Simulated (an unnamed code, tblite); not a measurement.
## A script for MgIBr (GFN2-xTB)

These are simulated results from tblite 0.8.0, not measurements. The cell was built from a prototype and was relaxed with r2SCAN in plane waves (unnamed code). It may be hypothetical. It is a single sheet, repeated along a and b, with vacuum along c. All runs are without spin polarisation.

In-plane lattice: a = 4.038 Å, b = 4.038 Å, γ = 120.0°; thickness between the outer nuclei 3.15 Å. Around Mg lie 3 Br at 2.74 Å and 3 I at 2.90 Å; around Br lie 3 Mg at 2.74 Å; around I lie 3 Mg at 2.90 Å.

tblite solves periodic systems at the zone centre alone, so the script builds a cluster of 3×3×1 conventional cells (27 atoms), which folds in a coarse mesh of k points.

run.py reads:

```python
import json
from ase import Atoms
from ase.build import make_supercell
from ase.units import Bohr, GPa, Hartree
from tblite.interface import Calculator

atoms = Atoms(['Mg', 'Br', 'I'],
              cell=[[4.037729, -0.0, -0.0], [-2.018864, 3.496776, -0.0], [-0.0, -0.0, 30.146769]],
              scaled_positions=[[0.0, -0.0, 0.30174], [0.333333, 0.666667, 0.349188], [0.666667, 0.333333, 0.244691]],
              pbc=True)
cluster = make_supercell(atoms, [[3, 0, 0], [0, 3, 0], [0, 0, 1]])
calc = Calculator('GFN2-xTB', cluster.numbers, cluster.positions / Bohr, lattice=cluster.cell[:] / Bohr, periodic=cluster.pbc)
calc.set('temperature', 0.02 / Hartree)
calc.set('max-iter', 150)
res = calc.singlepoint()
levels = res.get('orbital-energies') * Hartree
nv = round(res.get('orbital-occupations').sum() / 2)
cells = len(cluster) // len(atoms)
out = {'energy_per_cell': res.get('energy') * Hartree / cells, 'homo': levels[nv - 1], 'lumo': levels[nv],
       'stress': (-res.get('virial') * Hartree / cluster.get_volume() / GPa).tolist(), 'charges': res.get('charges')[:len(atoms)].tolist(), 'electrons': 2 * nv / cells}
json.dump(out, open('results.json', 'w'))
for key, value in out.items():
    print(key, value)
```

Command: `python run.py`.

Output:

```
------------------------------------------------------------
  cycle        total energy    energy error   density error
------------------------------------------------------------
      1     -73.41685359375  -7.3456244E+01   7.0752979E-01
      2     -77.20600729481  -3.7891537E+00   1.1734585E+00
      3     -76.05152812926   1.1544792E+00   1.6079888E+00
      4     -75.75666403914   2.9486409E-01   8.7484694E-01
      5     -76.17703691474  -4.2037288E-01   2.8887927E-01
      6     -77.90187779283  -1.7248409E+00   6.4578798E-02
      7     -77.85770900705   4.4168786E-02   8.0897488E-02
      8     -77.85648691220   1.2220948E-03   8.2769757E-02
      9     -77.91203724882  -5.5550337E-02   1.8108527E-02
     10     -77.91406436477  -2.0271160E-03   2.1712890E-03
     11     -77.91408922337  -2.4858603E-05   2.1686915E-03
     12     -77.91412355770  -3.4334324E-05   1.3415418E-03
     13     -77.91414081136  -1.7253666E-05   2.7211243E-04
     14     -77.91414033104   4.8031997E-07   3.8971245E-04
     15     -77.91414077270  -4.4165797E-07   2.1788974E-04
     16     -77.91414122203  -4.4933026E-07   3.6138733E-05
     17     -77.91414122311  -1.0740848E-09   2.0993127E-05
     18     -77.91414122229   8.1240614E-10   1.2084513E-05
------------------------------------------------------------

energy_per_cell -235.57241928410232
homo -12.682146671107848
lumo -7.907036756244049
stress [[0.3222537475000541, -8.113209509859641e-06, 4.574446815565724e-06], [-8.113209509897964e-06, 0.32224456314183564, -2.553913112793566e-06], [4.574446815607674e-06, -2.553913112780556e-06, -0.22497310057086436]]
charges [0.45758692491946173, -0.24606627217059235, -0.21151635470838007]
electrons 16.0
```

The cycle table is in hartree for the whole cluster, and the lines after it are in eV (the energy for one cell). The printed stress is in GPa and positive in compression, and the pressure is its mean diagonal, here averaged over the vacuum too.

GFN2-xTB gives a gap of 4.78 eV. On the same cell, plane-wave PBE (unnamed code, 12×12×1 k points and the special points) gives a gap of 3.59 eV and r2SCAN a gap of 4.35 eV; on shared hosts these took about 23 and 61 core-seconds on the 3-atom cell. Spin-orbit coupling, left out in all these runs, can cut or reorder the gap by tenths of an eV, up to about 1 eV with Pb or Bi. xTB was fitted to molecules, so gaps, charges and pressures of solids can be far off, and the gap also depends on the size of the cluster.

xTB was fitted mostly to molecules, and a small cluster samples few k points, so gaps, pressures and kinks along a curve can be far from a solid's.

Spin-orbit coupling is left out, which matters wherever the heavy atoms make up the band edges.
